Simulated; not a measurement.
Method: DFT PBE, scalar-relativistic, plane waves, PAW. Each cell gets a short relaxation within its symmetry: 420 eV, a coarse mesh through Γ, smearing of 0.2 eV, at most 16 steps to 0.08 eV/Å and 0.8 GPa. No spin polarisation. Energies are free energies per atom, good to about 0.1 eV/atom between metallic cells, end volumes are rough, and groups of ends are read at 0.1 Å.

The elements of Ge₄BC₃ can share one set of fixed sites in Pm-3m (No. 221) in more than one way. Two unrelaxed cells with guessed sizes:

First order: Ge on 1b and 3c; B on 1a; C on 3d.

```
Ge B C
1.0
     5.01210    0.00000    0.00000
     0.00000    5.01210    0.00000
     0.00000    0.00000    5.01210
Ge B C
4 1 3
Cartesian
  2.5060 2.5060 2.5060
  0.0000 2.5060 2.5060
  2.5060 0.0000 2.5060
  2.5060 2.5060 0.0000
  0.0000 0.0000 0.0000
  2.5060 0.0000 0.0000
  0.0000 2.5060 0.0000
  0.0000 0.0000 2.5060
```

Second order: Ge on 3c and 1a; B on 1b; C on 3d.

```
Ge B C
1.0
     5.22226    0.00000    0.00000
     0.00000    5.22226    0.00000
     0.00000    0.00000    5.22226
Ge B C
4 1 3
Direct
  0.00000 0.50000 0.50000
  0.50000 0.00000 0.50000
  0.50000 0.50000 0.00000
  0.00000 0.00000 0.00000
  0.50000 0.50000 0.50000
  0.50000 0.00000 0.00000
  0.00000 0.50000 0.00000
  0.00000 0.00000 0.50000
```

Question: Which choice of sites is favoured after relaxing, and by what margin per atom?

Answer: The second ends lower, by about 0.70 eV/atom. Both keep their space group. The first ends at 12.3 Å³/atom with a = 4.619 Å. Ge on a site of symmetry m-3m is surrounded by 6 Ge at 2.31 Å; Ge on a site of symmetry 4/mmm is surrounded by 2 Ge at 2.31 Å and 4 C at 2.31 Å; around B lie 6 C at 2.31 Å (long against covalent radii, as for large ions); around C lie 2 B at 2.31 Å and 4 Ge at 2.31 Å. The second ends at 10.9 Å³/atom with a = 4.434 Å. Ge on a site of symmetry 4/mmm is surrounded by 2 B at 2.22 Å and 4 C at 2.22 Å; Ge on a site of symmetry m-3m has 6 C at 2.22 Å; around B lie 6 Ge at 2.22 Å; C is surrounded by 6 Ge at 2.22 Å. The lowest end of the whole screen lies 0.71 eV/atom under the better of the two.

Both are trial structures, held by their symmetry.

Run times: of two of the runs behind this (PBE cell relaxation; inputs of 8 atoms), the shorter took 16 s of wall time and the longer 18 s, on one thread of AMD EPYC 7R43 (Zen 3). Launch command: `dft run input.yaml --threads 1 --pin off --max-ram 2560MiB --backend cpu --events-out ev --progress --plain --runs-dir out`. The hosts were shared, so the times are rough. The program was a development build.
